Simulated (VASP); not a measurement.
Runs of VASP 6.6.1 on SiH8N2F6. It takes space group Fm-3m (No. 225, cubic). The conventional cell has a = 8.395 Å, b = 8.395 Å, c = 8.395 Å, α = 90.00°, β = 90.00°, γ = 90.00°. Around Si (site symmetry m-3m) lie 6 F at 1.70 Å. F (site symmetry 4mm) is surrounded by 1 Si at 1.70 Å. Around N (site symmetry -43m) lie 4 H at 1.03 Å. Around H (site symmetry 3m) lie 1 N at 1.03 Å. The cell comes from a database or a generator and needn't be the stable form of this composition.

| level | potentials or basis | gap on the mesh (eV) | pressure (GPa) | relaxed volume (Å³/atom) | largest force (eV/Å) |
| --- | --- | --- | --- | --- | --- |
| PBEsol | VASP PAW PBE potentials, release 64 (Si, F, N, H) | 6.76 | 0.0 | (a) | 0.01 |
| LDA | VASP PAW LDA potentials, release 64 (Si, F, N, H) | 7.08 | 0.0 | 7.17 | 0.01 |
| PBE | VASP PAW PBE potentials, release 64 (Si, F, N, H) | 6.49 | 0.0 | 8.50 | - |
| r2SCAN | VASP PAW PBE potentials, release 64 (Si, F, N, H) | 7.70 | 0.0 | 7.83 | 0.01 |
| PBE+D3(BJ) | VASP PAW PBE potentials, release 64 (Si, F, N, H) | 6.74 | 0.0 | (b) | 0.01 |

Alike in all rows: task relaxation of cell and atoms; no spin polarisation; cell relaxed; k mesh 4 × 4 × 4; cutoff (eV) 600; smearing gaussian 0.05 eV.

Question: Estimate the missing entries.

Answer: (a) 7.85; (b) 8.05.

Caveats: the PAW data sets were made with another functional, which shifts forces and pressure a little (some runs); the volume moved by over 15 % at a fixed basis, so the end points are rough (some runs).

A k mesh can miss the band edges.

Not every run made on this cell is shown here.

Wall times with 17 atoms in the input: PBEsol cell relaxation, 4.9 min; PBE cell relaxation, 5.7 min; LDA cell relaxation, 6.1 min; PBE+D3(BJ) cell relaxation, 8.1 min; r2SCAN cell relaxation, 40 min. They ran on one MPI rank of AMD EPYC 9R45 (Zen 5) or Intel Xeon Platinum 8488C (Sapphire Rapids). Launch command: `mpirun -np 1 vasp_std > vasp.out`. Each time covers all that its run computed. The hosts were shared, so the times are rough.
